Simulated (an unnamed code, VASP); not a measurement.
# Ga27N26 (V_N) in two plane-wave programs

Wanted: the spread between two codes on one cell, functional and k mesh. The cell is taken from a series of runs on this material, whose earlier steps may have relaxed, scaled, displaced or heated it; both programs get it as it stands.

Calculated with the unnamed code; plane waves, with VASP 6.6.1 beside it; r2SCAN.

## 1. Set-up

The cell holds 53 atoms: 27 Ga and 26 N. Cell: a = 9.542 Å, b = 9.542 Å, c = 9.542 Å, α = 60.0°, β = 60.0°, γ = 60.0°. It derives from GaN (GaN (F-43m)). Nearest the centre at fractional (0.417, 0.417, 0.417): Ga14 at 2.13 Å, Ga23 at 2.14 Å, Ga15 at 2.14 Å, Ga17 at 2.14 Å, N32 at 3.17 Å, N40 at 3.17 Å, N38 at 3.17 Å, N46 at 3.18 Å.

Structure file:

```xyz
53
Lattice="0.0000 6.7473 6.7473 6.7473 0.0000 6.7473 6.7473 6.7473 0.0000" Properties=species:S:1:pos:R:3 pbc="T T T"
Ga   13.4935   13.4927   13.4928
Ga    2.2536    2.2519    0.0136
Ga   11.2547   11.2539   13.4928
Ga    2.2534    0.0134    2.2523
Ga    4.4920    2.2524    2.2526
Ga    6.7491   11.2508    8.9794
Ga   11.2548   13.4927   11.2541
Ga    6.7491    8.9792   11.2510
Ga    9.0209   11.2508   11.2510
Ga    0.0145    2.2522    2.2526
Ga    2.2536    4.4911    2.2529
Ga   11.2512    6.7487    8.9791
Ga    2.2535    2.2526    4.4913
Ga    4.3935    4.3937    4.3935
Ga    6.8612    6.8613    4.3915
Ga   11.2514    8.9791    6.7487
Ga    6.8625    4.3904    6.8624
Ga    9.0213    6.7488    6.7490
Ga   13.4934   11.2541   11.2542
Ga    8.9796    6.7488   11.2507
Ga   11.2512    9.0205   11.2507
Ga    8.9798   11.2507    6.7488
Ga    4.3931    6.8597    6.8595
Ga    6.7494    9.0205    6.7490
Ga   11.2514   11.2507    9.0205
Ga    6.7495    6.7489    9.0208
Ga    9.0002    9.0000    9.0000
N     1.1278    1.1269    1.1272
N     3.3787    3.3779    1.1271
N     5.6267    5.6262    1.1279
N     3.3787    1.1269    3.3781
N     5.6392    3.3803    3.3805
N     7.8727    5.6135    3.3802
N     5.6267    1.1277    5.6264
N     7.8730    3.3799    5.6136
N    10.1251    5.6262    5.6263
N     1.1277    3.3779    3.3781
N     3.3807    5.6391    3.3801
N     5.6138    7.8724    3.3799
N     3.3808    3.3801    5.6391
N     7.8731    7.8724    5.6394
N     5.6139    3.3796    7.8726
N     7.8732    5.6393    7.8727
N    10.1237    7.8768    7.8768
N     1.1284    5.6261    5.6263
N     3.3808    7.8720    5.6130
N     5.6268   10.1244    5.6262
N     3.3808    5.6130    7.8721
N     5.6400    7.8721    7.8722
N     7.8771   10.1233    7.8769
N     5.6268    5.6261   10.1246
N     7.8771    7.8769   10.1233
N    10.1235   10.1232   10.1232
```

## 2. The unnamed code: single point, r2SCAN

The unnamed code runs on its PAW soft_1 files.

With cell and atoms fixed, the geometry can't cause a difference; cores, projectors, grids and the points listed under the comparison can.

Input file input.yaml:

```yaml
crystal:
  checkpoint: "../qp2_M1.relax.run"
  host: checkpoint
basis:
  ecutwfc: 500
  xc_grid: 2
hamiltonian:
  xc: r2scan
  pseudopotentials: { kind: paw, paw: { folder: soft_1 } }
kpoints:
  mp_grid: { grid: [2, 2, 2], shift: [0.5, 0.5, 0.5] }
scf:
  occupations: { method: fixed }
  max_iter: 60
output:
  forces: true
  eigenvalues: true
  charged_corrections: { defect_position: [0.416667, 0.416667, 0.416667] }
checkpoint:
  read: "../qp2_M1.relax.run"
  write: "../qp2_M1.point_neutral.run"
  compress: false
  write_wavefunctions: false
  write_every: 100000
magnetization:
  spin_polarized: true
  initial_magnetization: 1
  spin_locking: { lock_magnetization: hard }
```

On the command line:

```console
$ dft run input.yaml --threads 4 --pin off --max-ram 15073MiB --backend cpu --events-out ev --progress --plain --runs-dir out
```

Numbers of over 12 decimals in the logs are rounded to 6 here.

The program printed:

```text
Warning: This run holds its total moment fixed (magnetization.spin_locking.lock_magnetization: hard) and mixes its density by anderson or broyden (scf.mixing.algorithm, typed or taken by auto). Slabs with a fixed moment have converged under broyden above another state at the same moment, at the default mixing steps and at smaller ones, and under scf.lower_state_search: standard, light or off a state that such a mixer [...]
checkpoint.read: the saved state was converged at a total charge of 2 e, and this run's is 0 e: a saved density that it takes is scaled to its electron count
crystal.checkpoint: the structure is that of <dir>, a `relax` run, at its step 6: its result, under r2scan at a charge of 2 e; 53 atoms read, 0 with a starting moment; this deck's charge is 0 e; crystal.structure_sha256 for this input is
Engine: dft, x86_64-unknown-linux-gnu
Pseudopotentials: kind: paw
Pseudopotential: Ga, paw, valence charge 13, recommended cutoff 500 eV (meta_gga), soft_1/Ga.paw
Pseudopotential: N, paw, valence charge 5, recommended cutoff 500 eV (meta_gga), soft_1/N.paw
Functional definition: r2SCAN
  parameter k0 = 0.174
  parameter k1 = 0.065
  parameter a1 = 4.9479
  exchange = r2scan_x(k0 = k0, k1 = k1, a1 = a1)
  correlation = r2scan_c
Crystal: 53 atoms, lattice volume = 614.353 Å³
Basis set: ecut = 500 eV, 15593 PW (Γ), exchange–correlation on 144×144×144 points (8 copies of the dense FFT grid, shifted against one another)
Bands: 294, of which v1, the nominal top of the filled ones, is band 241 counted from 1 (240 counted from 0)
Symmetry: 1 space group operations
Space group: P1 (ITA 1), of the structure as read, at distance tolerance 8.5e-5 Å
Magnetic group: BNS 1.1 (UNI 1), of the structure as read, at distance tolerance 8.5e-5 Å
k-points: 4 of 8 (time reversal used)
Non-local potential: Ga, projectors of the file, l = 0: 2, l = 1: 2, l = 2: 3, l = 3: 1
Non-local potential: N, projectors of the file, l = 0: 2, l = 1: 2, l = 2: 1
PAW form: soft (Blöchl's): semilocal exchange-correlation on the pseudo side does not see the compensation charge
PAW frozen core: Ga, regenerated for the run's functional (the file was generated under x = pbe(κ = 0.804, μ = 0.219515), c = pbe(β = 0.066725))
PAW frozen core: N, regenerated for the run's functional (the file was generated under x = pbe(κ = 0.804, μ = 0.219515), c = pbe(β = 0.066725))
PAW one-centre angular grid: Ga, 590 points (default); XC on 160 Gauss nodes
PAW one-centre angular grid: N, 302 points (default); XC on 160 Gauss nodes
Initial density: read from a saved state, or passed on in memory by an earlier SCF of this step, an earlier step, the calling program or the single point that the run made first
Starting moments: Σ|m| = 1 μB on 53 of 53 sites; this step starts from the density that it was given
Initial wavefunctions: those read from a saved state, or passed on in memory by an earlier step or the calling program
Functional: x = r2scan, c = r2scan; τ floored in thin density (d = 2e-4 eV/Å³)
iter 1 solved again at ethr=8.72e-4 eV; its pass at ethr=3.10e-3 eV (dr2=4.19e0 eV) is discarded
SCF iter   1: F=—  HF=-112373.009696 eV  |F-HF|=—  |Δ(HF+E_count)|=         —  Δρ=1.09e-2 (↑1.08e-2 ↓1.09e-2)  dr2=4.14e0  dr2_τ=2.21e-3  dr2_m=1.39e-2  M=1.000 μB ∫|m|=1.042 μB  β_m=1.20  ethr=8.72e-4  ⟨swp⟩=1.0  Hψ=6589  notcnv=0  defer=380
preconditioner: auto → Resta (q_TF=auto, 2.619 Å⁻¹)  ε∞=4.7  [insulator: Δε(μ)=0.474 eV  Ē_g=17.002 eV  n_scr=168 (ndim 8)  ℏωp=32.9 eV  f_vac=0.002  ε∞_Penn≈4.7]
spin=Collinear: Resta preconditioning applied to the charge; magnetization (m = ρ↑ − ρ↓) channel mixes plain (no charge-response kernel on spin).
SCF iter   2: F=—  HF=-112372.380562 eV  |F-HF|=—  |Δ(HF+E_count)|=   6.29e-1  Δρ=6.35e-3 (↑6.29e-3 ↓6.35e-3)  dr2=1.84e0  dr2_τ=7.70e-4  dr2_m=1.66e-3  M=1.000 μB ∫|m|=1.073 μB  β_m=1.20  ethr=8.62e-4  ⟨swp⟩=2.0  Hψ=2535  notcnv=0  defer=403  κ⁻¹=1.0e0(r=1)
SCF iter   3: F=—  HF=-112371.900264 eV  |F-HF|=—  |Δ(HF+E_count)|=   4.80e-1  Δρ=1.99e-3 (↑1.99e-3 ↓1.67e-3)  dr2=1.74e-1  dr2_τ=3.78e-4  dr2_m=1.93e-3  M=1.000 μB ∫|m|=1.178 μB  β_m=1.20  ethr=3.83e-4  ⟨swp⟩=3.0  Hψ=4002  notcnv=0  defer=405  κ⁻¹=1.2e-2(r=2)
SCF iter   4: F=—  HF=-112371.898895 eV  |F-HF|=—  |Δ(HF+E_count)|=   1.37e-3  Δρ=1.66e-3 (↑1.54e-3 ↓1.66e-3)  dr2=4.32e-2  dr2_τ=2.44e-4  dr2_m=3.37e-4  M=1.000 μB ∫|m|=1.126 μB  β_m=1.20  ethr=3.63e-5  ⟨swp⟩=2.6  Hψ=4462  notcnv=0  defer=411  κ⁻¹=7.8e-3(r=3)
[...]
k-point 1 ↑: bands = [... 237 lower, 8.7582, 8.9062, 10.4919, 12.6175, 13.1330, 13.3780, 13.4396, 13.6535, ... 49 higher]
  k-point 2 ↑: bands = [... 237 lower, 8.7582, 8.9059, 10.4917, 12.6176, 13.1330, 13.3781, 13.4399, 13.6535, ... 49 higher]
  k-point 3 ↓: bands = [... 237 lower, 8.7881, 8.9327, 10.6451, 12.8210, 13.1986, 13.4442, 13.7102, 13.7624, ... 49 higher]
```

It took 2.7 min on 4 threads of Intel Xeon 6975P-C (Granite Rapids), shared host; peak memory 4.9 GiB.

The column dr2 measures how far the density is from self-consistency, as an energy; F and HF (Harris–Foulkes) agree once it is small.

## 3. VASP: single point, r2SCAN

The same cell, functional and mesh now go to VASP, with its own data sets.

Lines of VASP's logs that name or quote its potential files are left out.

Input file INCAR:

```
SYSTEM = Ga27N26
PREC = Accurate
ENCUT = 580
EDIFF = 1E-06
NELM = 200
ISMEAR = 0
SIGMA = 0.01
LREAL = Auto
ALGO = Normal
METAGGA = R2SCAN
LASPH = .TRUE.
NBANDS = 278
ISPIN = 2
MAGMOM = 0 0.01 0 0.01 0 0 0 0 0 0.01 0 0 0 -0 0.02 0 0.02 0 0 0 0 0 0.02 0 0 0 0 0.01 0.01 0.01 0.01 0.01 0.02 0.01 0.02 0.01 0.01 0.01 0.02 0.01 0.02 0.02 0.02 0.01 0.01 0.02 0.01 0.02 0.02 0.01 0.01 0.01 0.01
LORBIT = 11
LWAVE = .FALSE.
LCHARG = .FALSE.
ISIF = 2
ISYM = 0
NUPDOWN = 1
GGA_COMPAT = .FALSE.
LMIXTAU = .TRUE.
```

Input file POSCAR:

```
Ga27N26
1.0
    0.0000000000      6.7472908298      6.7472908298
    6.7472908298      0.0000000000      6.7472908298
    6.7472908298      6.7472908298      0.0000000000
Ga N
27 26
Direct
    0.9998102010      0.9999264527      0.9999145054
    0.0008888922      0.0011320899      0.3328639610
    0.9998116903      0.9999298491      0.6681086824
    0.0009104806      0.3328951013      0.0010819557
    0.0009604504      0.3328930116      0.3328557868
    0.9990003923      0.3318211929      0.6684488555
    0.9998078581      0.6681334518      0.9999135636
    0.9989976708      0.6684857617      0.3317876742
    0.9989851657      0.6684991815      0.6684691916
    0.3327539940      0.0011038748      0.0010391748
    0.3327572034      0.0011442911      0.3328537163
    0.3317355373      0.9990411764      0.6684782429
    0.3327546027      0.3328854999      0.0011012930
    0.3255940511      0.3255619703      0.3255864274
    0.3254344355      0.3254222606      0.6914641829
    0.3317216451      0.6684938919      0.9990494706
    0.3253393905      0.6917202426      0.3253521946
    0.3317307470      0.6685253479      0.6684930469
    0.6680355154      0.9999173026      0.9999079564
    0.6684095910      0.9990303803      0.3318105164
    0.6684180284      0.9990220824      0.6684879689
    0.6683970885      0.3318241389      0.9990460575
    0.6910999973      0.3255350733      0.3255565872
    0.6684250653      0.3318319779      0.6684870008
    0.6684041507      0.6685017529      0.9990385117
    0.6684299707      0.6685176891      0.3318036433
    0.6669214516      0.6669521076      0.6669481058
    0.0834624890      0.0835954985      0.0835587477
    0.0834575492      0.0835818094      0.4171700845
    0.0835435245      0.0836190724      0.7503052740
    0.0834608859      0.4171943176      0.0835493130
    0.0831201985      0.4178996904      0.4178732855
    0.0830718384      0.4179052445      0.7488922492
    0.0835403034      0.7503302653      0.0835963808
    0.0830388629      0.7489449091      0.4178865344
    0.0835428499      0.7503227061      0.7503014277
    0.4170801535      0.0835845395      0.0835488023
    0.4178352684      0.0831213380      0.4179219602
    0.4178337572      0.0830917207      0.7489103689
    0.4178227924      0.4179276401      0.0831300494
    0.4178447706      0.4179522623      0.7489005522
    0.4178192694      0.7489635646      0.0830651273
    0.4178487357      0.7489423690      0.4179320112
    0.4171977437      0.7502042979      0.7502060614
    0.7502229444      0.0836307534      0.0836136338
    0.7487601090      0.0831230543      0.4179353698
    0.7502160590      0.0836320485      0.7503004992
    0.7487686853      0.4179400037      0.0831262498
    0.7487638294      0.4179544361      0.4179345581
    0.7501574096      0.4172523722      0.7501986827
    0.7502183047      0.7503238784      0.0836102921
    0.7501585156      0.7501948515      0.4172568198
    0.7501455898      0.7501878100      0.7501940267
```

Input file KPOINTS:

```
Points of the shifted mesh
8
Reciprocal
 0.2500000000  0.2500000000  0.2500000000 1
 0.2500000000  0.2500000000  0.7500000000 1
 0.2500000000  0.7500000000  0.2500000000 1
 0.2500000000  0.7500000000  0.7500000000 1
 0.7500000000  0.2500000000  0.2500000000 1
 0.7500000000  0.2500000000  0.7500000000 1
 0.7500000000  0.7500000000  0.2500000000 1
 0.7500000000  0.7500000000  0.7500000000 1
```

Potentials, in the order of the species: Ga_d and N (PBE family, release 64).

On the command line:

```console
$ export OMP_NUM_THREADS=3
$ mpirun -np 1 vasp_std
```

The program printed:

```text
[banner, memory and clock lines left out]
running    1 mpi-ranks, on    1 nodes
[...]
Offloading initialized ...    1 GPUs detected
[...]
|                                                                             |
|               ----> ADVICE to this user running VASP <----                  |
|                                                                             |
|     You enforced a specific xc type in the INCAR file but a different       |
|     [... a line on the potential file left out ...]
|     I HOPE YOU KNOW WHAT YOU ARE DOING!                                     |
|                                                                             |

 LDA part: xc-table for (None), standard interpolation
 POSCAR, INCAR and KPOINTS ok, starting setup
[...]
entering main loop
       N       E                     dE             d eps       ncg     rms          rms(c)
DAV:   1     0.959293431078E+04    0.95929E+04   -0.18712E+05  9100   0.355E+03
DAV:   2     0.195849845770E+04   -0.76344E+04   -0.72886E+04  8896   0.103E+03
DAV:   3    -0.315092521283E+03   -0.22736E+04   -0.21405E+04 10496   0.357E+02
DAV:   4    -0.663155382728E+03   -0.34806E+03   -0.33771E+03  9704   0.137E+02
[...]
DAV:  19    -0.576599777965E+03   -0.31251E-05   -0.21243E-06  5920   0.244E-02    0.297E-03
DAV:  20    -0.576599785187E+03   -0.72222E-05   -0.12144E-06  6120   0.128E-02    0.266E-03
DAV:  21    -0.576599785888E+03   -0.70022E-06   -0.20918E-06  5656   0.121E-02
   1 F= -.57659979E+03 E0= -.57659979E+03  d E =-.559670E-25  mag=     1.0000
```

OUTCAR, selected parts (step 3):

```text
  FREE ENERGIE OF THE ION-ELECTRON SYSTEM (eV)
  ---------------------------------------------------
  free  energy   TOTEN  =      -576.5997858877 eV

  energy  without entropy=     -576.5997858877  energy(sigma->0) =     -576.59978589

 magnetization (x)
# of ion       s       p       d       tot
------------------------------------------
    1        0.004  -0.000  -0.000   0.003
    2        0.011   0.003   0.000   0.014
    3        0.004   0.000  -0.000   0.004
    4        0.011   0.003   0.000   0.014
    5        0.005  -0.001   0.000   0.005
    6        0.003   0.000  -0.000   0.004
    7        0.004   0.000  -0.000   0.004
    8        0.003   0.000  -0.000   0.004
    9        0.004   0.001  -0.000   0.005
   10        0.011   0.003   0.000   0.014
   11        0.005  -0.001   0.000   0.005
   12        0.003   0.000  -0.000   0.004
   13        0.005  -0.001   0.000   0.005
[...]
--------------------------------------------------
tot          0.371   0.253   0.005   0.629

[... 1 further part left out ...]
```

The run ends at a pressure of 3.29 GPa, with forces up to 2.4 eV/Å.

## 4. Side by side

Known differences besides the potentials themselves: VASP starts from the moments at which the unnamed code ended; VASP keeps PBE cores, the unnamed code makes them for the functional; fixed occupations in the unnamed code, narrow Gaussian smearing in VASP; the cutoff is 500 eV in the unnamed code and 580 eV in VASP (PREC = Accurate, projectors in real space); site moments are counted in spheres of each program's own size. Total energies have different zeros and are not compared.

Compared:

```
                             quantity  unnamed  VASP  difference
total moment, fixed by the input (μB)    1.00  1.00        0.00
                  moment on Ga15 (μB)    0.02  0.06       -0.04
                  moment on Ga17 (μB)    0.02  0.06       -0.04
                  moment on Ga23 (μB)    0.02  0.06       -0.04
```

Forces on 7 of the 53 atoms, those with the largest forces and the largest differences (eV/Å; atoms numbered as in POSCAR):

```
atom        unnamed x, y, z           VASP x, y, z
Ga14    1.251, 1.244, 1.247    1.284, 1.277, 1.280
Ga15  -1.365, -1.371, 1.263  -1.398, -1.404, 1.295
Ga17  -1.369, 1.265, -1.373  -1.402, 1.297, -1.405
Ga23  1.264, -1.367, -1.365  1.294, -1.401, -1.398
 N41   0.527, 0.528, -0.053   0.535, 0.537, -0.038
 N43   0.527, -0.053, 0.529   0.536, -0.038, 0.538
 N49   -0.057, 0.527, 0.528   -0.041, 0.535, 0.537
```

The forces differ by 11 meV/Å r.m.s., which is 2.4 % of the r.m.s. force of 0.450 eV/Å (both taken over all components).

## 5. What came out

```
r.m.s. force difference (single point, r2SCAN) : 2.4 % of the r.m.s. force
```

In words: The r.m.s. force difference is 2.4 % of the r.m.s. force (single point, r2SCAN), within the 3 % picked in this series as the mark of a large difference. How closely two codes agree says nothing of how well the functional describes the real material.

[Lines on the potential files, build, host, timing and source positions are cut from VASP's logs without a mark.]

[Logs are printed without paths, hosts, clocks, repeated set-up lines and the standing remarks that a program may print on its own settings, such as how far it seeks lower states.]

[Hosts, paths, dates, database ids (printed as entryN), source tags and the programs' standing remarks are cut or masked in the printed files.]

[VASP runs that did not converge can be left out without a line of their own.]
